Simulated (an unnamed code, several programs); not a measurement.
ZnSnSb2, ordered on the wurtzite lattice (P3m1) with 4 atoms a cell, relaxed with PBE in the unnamed code (plane waves, PAW): the symmetry is P3m1 (No. 156, trigonal); conventional cell a = 4.507 Å, c = 7.423 Å, 32.65 Å³ an atom. Around Zn lie 4 Sb at 2.64–2.82 Å; around Sn lie 4 Sb at 2.84–2.91 Å; around Sb lie 1 Zn at 2.82 Å and 3 Sn at 2.91 Å; around Sb lie 3 Zn at 2.64 Å and 1 Sn at 2.84 Å. The cell was then scaled with its shape and fractional coordinates held, which makes it stiffer than a relaxed compression. The calculation is spin-unpolarised, and the structure need not be a phase that has been made.

| V (Å³/atom) | E (meV/atom) |
| --- | --- |
| 30.691 | 16.67 |
| 32.650 | 0.00 |
| 33.629 | 3.61 |
| 34.609 | 13.47 |

Question: Pass a cubic E = c₀ + c₁u + c₂u² + c₃u³, with u = V − 32.895 Å³, through these points.

Answer: c₀ = 0.25, c₁ = +1.946, c₂ = 3.758, c₃ = -0.2292 (meV and Å³).

Question: Where is the minimum, and what bulk modulus follows?

Answer: dE/du = 0 at u = -0.253, so V₀ = 32.64 Å³. B = V₀ d²E/dV² = 32.64 × (2c₂ + 6c₃u) = 32.64 × 7.865 = 257 meV/Å³, and 1 meV/Å³ is 0.16022 GPa: 41 GPa. A third-order Birch-Murnaghan fit to all five points gives 32.64 Å³ and 41 GPa.

Question: Predict the energy and the pressure at the withheld volume, 31.670 Å³.

Answer: With u = -1.225: E ≈ 3.93 meV and P = −dE/dV ≈ +1.33 GPa. The run gives 3.87 meV and, from its stress, +1.32 GPa.

Run times: 5 of the runs behind this (PBE single point; inputs of 4 atoms) took 4.3 to 4.8 s of wall time each (median 4.5 s), on 2 threads of Arm Neoverse V2. Launch command: `dft run input.yaml --threads 2 --pin off --max-ram 2764MiB --backend cpu --events-out ev --progress --plain --runs-dir out`. The hosts were shared, and the unnamed code was a development build.
